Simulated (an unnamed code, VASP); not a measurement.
Two plane-wave programs on MgSe

Contents of INCAR:

```
SYSTEM = MgSe
ALGO     = Normal         ! electronic algorithm
EDIFF    = 1E-7           ! SCF threshold, eV
ENCUT    = 520            ! plane-wave cutoff, eV
GGA      = CA             ! functional
ISIF     = 2              ! what is computed and relaxed
ISMEAR   = 0              ! smearing method
LASPH    = .True.         ! aspherical terms in the spheres
LCHARG   = .True.         ! write CHGCAR
LELF     = .True.         ! ELF
LREAL    = .False.        ! projectors in reciprocal space
LVHAR    = .True.       
LWAVE    = .False.        ! write WAVECAR
NBANDS   = 11             ! bands
NELM     = 100            ! most SCF steps
PREC     = Accurate       ! precision mode
SIGMA    = 0.1            ! smearing width, eV
```

KPOINTS

```
k-points
0
Gamma
  6 6 6
  0 0 0
```

POSCAR

```
MgSe
1.0
    0.0000000000      2.9750000000      2.9750000000
    2.9750000000      0.0000000000      2.9750000000
    2.9750000000      2.9750000000      0.0000000000
Mg Se
1 1
Direct
    0.0000000000      0.0000000000      0.0000000000
    0.2500000000      0.2500000000      0.2500000000
```

Input for the unnamed code:

```yaml
crystal:
  lattice:
    - [0.0, 2.975, 2.975]
    - [2.975, 0.0, 2.975]
    - [2.975, 2.975, 0.0]
  atoms:
    - { symbol: Mg, position: [0.0, 0.0, 0.0] }
    - { symbol: Se, position: [0.25, 0.25, 0.25] }
basis:
  ecutwfc: 420
kpoints:
  mp_grid: { grid: [6, 6, 6] }
hamiltonian:
  xc: lda
  pseudopotentials: { kind: paw, paw: { folder: soft_1 } }
scf:
  occupations: { method: gaussian, width: 0.1 }
output:
  forces: true
  stress: true
  eigenvalues: true
```

The cell was built by a generator and needn't be a form met in nature.

Alike in both runs: task single point; functional LDA; k mesh 6 × 6 × 6; occupations gaussian, width 0.1 eV; no spin polarisation.

```csv
,VASP,unnamed code
version,VASP 6.6.1,unnamed code
potentials or method,"VASP PAW LDA potentials, release 64 (Mg, Se)","scalar-relativistic, plane waves, PAW"
plane-wave cutoff (eV),520,420
valence electrons in the cell,8,26
```

```tsv
	VASP	unnamed code	unnamed code less VASP
gap on the k mesh at the Fermi level (eV)	2.39	2.38	-0.017
least direct gap on the mesh (eV)	2.39	2.38	-0.017
pressure (GPa)	-2.0	-1.9	+0.15
```

The two sets of potentials don't hold the same shells in valence. The unnamed code warned: «pseudo_functional_mismatch».

Expect the measured gap to be larger: semilocal functionals such as LDA lack the derivative discontinuity.

Run times:

- unnamed code: 0.65 s of wall time on 4 threads of an Intel Xeon Platinum 8259CL (Skylake/Cascade Lake), started by `dft run input.yaml --threads 4 --pin off --max-ram 10240MiB --backend cpu --events-out ev --progress --plain --runs-dir out`.

Each time is that of a single run on a shared host, so it is rough. A run may also have computed things that aren't shown. The unnamed code was a development build.
